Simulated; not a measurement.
The calculation used DFT PBE, scalar-relativistic, plane waves, PAW. Settings: cutoff 420 eV, Γ-centred meshes spaced at most about 0.3 Å⁻¹, and about 0.25 Å⁻¹ or finer for metals (2π included), Gaussian smearing. No spin polarisation.

These are static total energies at zero pressure.

Compare these two cells of GeBr5, each relaxed at this level.

A.

```yaml
crystal:
  lattice:
    - [9.66651, 0.00000, 0.00000]
    - [-4.83325, 8.37144, 0.00000]
    - [0.00000, 0.00000, 3.15812]
  atoms:
    - { symbol: Ge, position: [0.00000, 0.00000, 0.00000] }
    - { symbol: Br, position: [0.66667, 0.33333, 0.00000] }
    - { symbol: Br, position: [0.21365, 0.00000, 0.50000] }
    - { symbol: Br, position: [0.78635, 0.78635, 0.50000] }
    - { symbol: Br, position: [0.00000, 0.21365, 0.50000] }
    - { symbol: Br, position: [0.33333, 0.66667, 0.00000] }
```

B.

```yaml
crystal:
  lattice:
    - [4.15405, 0.00000, 0.00000]
    - [0.00000, 4.15405, 0.00000]
    - [0.00000, 0.00000, 12.45564]
  atoms:
    - { symbol: Ge, position: [0.50000, 0.50000, 0.00000] }
    - { symbol: Br, position: [0.00000, 0.50000, 0.50000] }
    - { symbol: Br, position: [0.50000, 0.00000, 0.50000] }
    - { symbol: Br, position: [0.00000, 0.00000, 0.00000] }
    - { symbol: Br, position: [0.00000, 0.00000, 0.79553] }
    - { symbol: Br, position: [0.00000, 0.00000, 0.20447] }
```

Question: Which would you expect to be lower, and how large is the difference?

Answer: A is lower, by 0.36 eV/atom. A has space group P-62m (No. 189), 42.6 Å³/atom and no gap on its mesh; B has space group P4/mmm (No. 123), 35.8 Å³/atom and no gap. Counting Br atoms around Ge (those within 1.25 times the shortest such distance or 1.15 times the sum of covalent radii; the shortest distance is added where it is long for a bond), A has Ge 6 and B has Ge 4 from 2.9 Å. B holds Br–Br units of three or more atoms (shortest 2.55 Å); in A the shortest Br–Br distance is 3.16 Å. In A, around Ge lie 6 Br at 2.60 Å and 2 Ge at 3.16 Å; Br on a site of symmetry -6 is surrounded by 2 Br at 3.16 Å; Br on a site of symmetry m2m is surrounded by 2 Ge at 2.60 Å. In B, around Ge lie 4 Br at 2.94 Å; Br on a site of symmetry mmm is surrounded by 4 Br at 2.94 Å; around Br on a site of symmetry 4/mmm lie 2 Br at 2.55 Å and 4 Ge at 2.94 Å; 1 more site not described. Both come from invented guesses. Shaken at random and relaxed again, A came back.

Weakly bound directions are ill-defined at this level, which has no dispersion term (P-62m, P4/mmm), and this can change margins and order among such cells. In P-62m, P4/mmm an odd number of electrons in the primitive cell allows no gap without spin; a larger cell or a magnetic state could open one. Cells without such a test can be saddle points.
